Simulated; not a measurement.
# Polymorphs of Na3HfO

All numbers below come from an electronic-structure code, DFT PBE, scalar-relativistic, plane waves, PAW. Settings: cutoff 420 eV, Γ-centred meshes spaced at most about 0.3 Å⁻¹, and about 0.25 Å⁻¹ or finer for metals (2π included), Gaussian smearing. No spin polarisation.

The zero of energy is the elements' standard structures at the same level (O₂ as a molecule); no fitted shifts are applied.

These are static total energies at zero pressure. Larger cells and other orderings weren't all tried, so the list isn't exhaustive. Spin–orbit coupling, which can matter for Hf, is left out. O stands nearly free of neighbours here, and without spin polarisation the energy of such atoms comes out too high. A magnetic state wasn't ruled out in cells without spin, among them P6/mmm, Pm-3m at 21.4 Å³/atom, Pm-3m at 47.4 Å³/atom.

Invented guesses were relaxed alike, and ends that match in structure were merged. ΔE counts from the first row. Coordination counts Hf or Na atoms around O (for each partner element, those within 1.25 times its shortest distance or 1.15 times the sum of covalent radii, where it is the nearest in units of that sum or under 1.3; the shortest distance is added where it exceeds 1.18 times the sum of covalent radii). The ends were matched against large subsets of the Crystallography Open Database and the Materials Project, so a missing match doesn't prove that a structure is unreported.

```
#         reached from             type and space group  atoms  Å³/atom     coordination  ΔE (meV/atom)  gap on mesh (eV)  in databases
1          random cell                 P6/mmm (No. 191)      5     30.2              O 2              0              0.00      no match
2  EuHfO3 type (Pm-3m)  antiperovskite, Pm-3m (No. 221)      5     21.4              O 6            763              0.00      no match
3          random cell                  Pm-3m (No. 221)      5     47.4  O 12 from 4.4 Å           2189              0.00      no match
```

The lowest: Space group P6/mmm (No. 191), hexagonal, a = 6.663 Å, c = 3.928 Å. Na is surrounded by 4 Na at 3.33 Å, 2 O at 3.33 Å, 4 Hf at 3.87 Å and 2 Na at 3.93 Å; Hf is surrounded by 2 O at 1.96 Å, 12 Na at 3.87 Å and 2 Hf at 3.93 Å; O is surrounded by 2 Hf at 1.96 Å and 6 Na at 3.33 Å. Its energy over the elements is −0.49 eV/atom. A negative formation energy is needed for stability but isn't enough: competing phases decide. An observed structure of this formula, if there is one, may be missing.

```cif
data_structure
_symmetry_space_group_name_H-M 'P 1'
_symmetry_Int_Tables_number 1
_cell_length_a 6.6632
_cell_length_b 6.6632
_cell_length_c 3.9281
_cell_angle_alpha 90.000
_cell_angle_beta 90.000
_cell_angle_gamma 120.000
_cell_volume 151.04
loop_
_atom_site_label
_atom_site_type_symbol
_atom_site_fract_x
_atom_site_fract_y
_atom_site_fract_z
_atom_site_occupancy
Na1 Na 0.50000 0.00000 0.50000 1
Na2 Na 0.00000 0.50000 0.50000 1
Na3 Na 0.50000 0.50000 0.50000 1
Hf1 Hf 0.00000 0.00000 0.00000 1
O1 O 0.00000 0.00000 0.50000 1
```

The second: Space group Pm-3m (No. 221), cubic, a = 4.750 Å. Na is surrounded by 2 O at 2.38 Å, 4 Hf at 3.36 Å and 8 Na at 3.36 Å; Hf has 12 Na at 3.36 Å; around O lie 6 Na at 2.38 Å. Counting Hf or Na atoms around O, the first has O 2 and the second has O 6. Cells relaxed within their symmetry can be saddle points.

```
Na Hf O
1.0
     4.75017    0.00000    0.00000
     0.00000    4.75017    0.00000
     0.00000    0.00000    4.75017
Na Hf O
3 1 1
Direct
  0.50000 0.00000 0.00000
  0.00000 0.50000 0.00000
  0.00000 0.00000 0.50000
  0.50000 0.50000 0.50000
  0.00000 0.00000 0.00000
```

Some candidate types were left out of the draw beforehand, so a known form may be missing.
